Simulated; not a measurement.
## ScF₃ — ⁴⁵Sc NMR of the central transition

Cell: a refined structure from the COD whose atoms were relaxed with PBE, the cell held.

```cif
data_ScF3
_symmetry_space_group_name_H-M 'P6_3/mmc'
_symmetry_Int_Tables_number 194
_cell_length_a 7.8163
_cell_length_b 7.8163
_cell_length_c 8.0229
_cell_angle_alpha 90.000
_cell_angle_beta 90.000
_cell_angle_gamma 120.000
loop_
_atom_site_label
_atom_site_type_symbol
_atom_site_symmetry_multiplicity
_atom_site_Wyckoff_symbol
_atom_site_fract_x
_atom_site_fract_y
_atom_site_fract_z
Sc Sc 6 g 0.5000 0.0000 0.0000
F7 F 6 h 0.5075 0.4925 0.2500
F13 F 12 k 0.4245 0.2123 0.9915
```

One atom of each set is listed.

Computed with an electronic-structure code: DFT, r2SCAN, plane waves and PAW, scalar-relativistic, 500 eV cutoff, Γ-centred 3×3×3 k-points, Fermi–Dirac smearing 0.02 eV.

⁴⁵Sc has I = 7/2 and Q = -220.0 mb (Pyykkö 2018); at 21.1 T its Larmor frequency is ν₀ = 218.6 MHz. Only the quadrupole interaction is simulated: positions count from each site's isotropic chemical shift, and J coupling is left out, as are shift anisotropy and dipolar coupling, which fast spinning averages.

**Question.** Give C_Q, η, the quadrupolar product P_Q = |C_Q|(1 + η²/3)^½, the second-order isotropic shift and the breadth of the pattern (fast magic-angle spinning) for each Sc site.

**Answer.** 

```json
{"site": "Sc", "first shell": "6 F at 2.01–2.02 Å", "C_Q (MHz)": "-2.59", "η": "0.32", "P_Q (MHz)": "2.64", "δ_QIS (ppm)": "-0.371", "breadth (kHz)": "0.186"}
```

δ_QIS = −(ν_Q²/30ν₀²)[I(I+1) − 3/4](1 + η²/3) × 10⁶ ppm with ν_Q = 3|C_Q|/[2I(2I−1)]; it falls as 1/B₀² in ppm, and the breadth as 1/B₀ in kHz.

The run behind this (24 atoms in its input) took 52 s (wall time) on one thread of Arm Neoverse V2. Command: `dft run input.yaml --threads 1 --pin off --max-ram 3072MiB --backend cpu --events-out ev --progress --plain --runs-dir out`. The host was shared, so the time is rough. The program was a development build.
